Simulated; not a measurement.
Level of theory: DFT PBE, scalar-relativistic, plane waves, PAW. Settings: cutoff 420 eV, Γ-centred meshes spaced at most about 0.3 Å⁻¹, and about 0.25 Å⁻¹ or finer for metals (2π included), Gaussian smearing. No spin polarisation.

All energies are static (0 K, no zero-point motion).

Two relaxed structures of TaIn₄:

A. Space group P4/mmm (No. 123), tetragonal, a = 7.765 Å, c = 3.103 Å. Ta has 8 In at 2.91 Å and 2 Ta at 3.10 Å; In has 1 In at 2.85 Å, 2 Ta at 2.91 Å, 2 In at 3.10 Å and 2 In at 3.47 Å.

B. Space group Im-3m (No. 229), cubic, a = 6.568 Å. Around Ta lie 8 In at 2.84 Å; In has 2 Ta at 2.84 Å and 6 In at 3.28 Å.

Question: Which is lower in energy, and by how much?

Answer: B is lower, by 119 meV/atom. A has space group P4/mmm (No. 123), 37.4 Å³/atom and no gap on its mesh; B has space group Im-3m (No. 229), 28.3 Å³/atom and no gap. Counting all near atoms (those within 1.25 times the shortest distance at each site; a plus sign parts nearer from farther groups), A has Ta 10, In 5+2 and B has Ta 8, In 2+6. The denser one is the lower, and pressure would at first widen the difference. Even the lower one lies +0.16 eV/atom against the reference forms of the elements (uncorrected), so neither is stable at this level. Both come from invented guesses. The lowest form computed isn't among them: it has space group P4/nmm (No. 129), 25.1 Å³/atom and lies 57 meV/atom below the best shown.

These runs have no spin–orbit coupling, which can matter for Ta. Cells relaxed within their symmetry can be saddle points. Some structure types and database cells were kept out of the candidates from the start, so a known form may be missing.
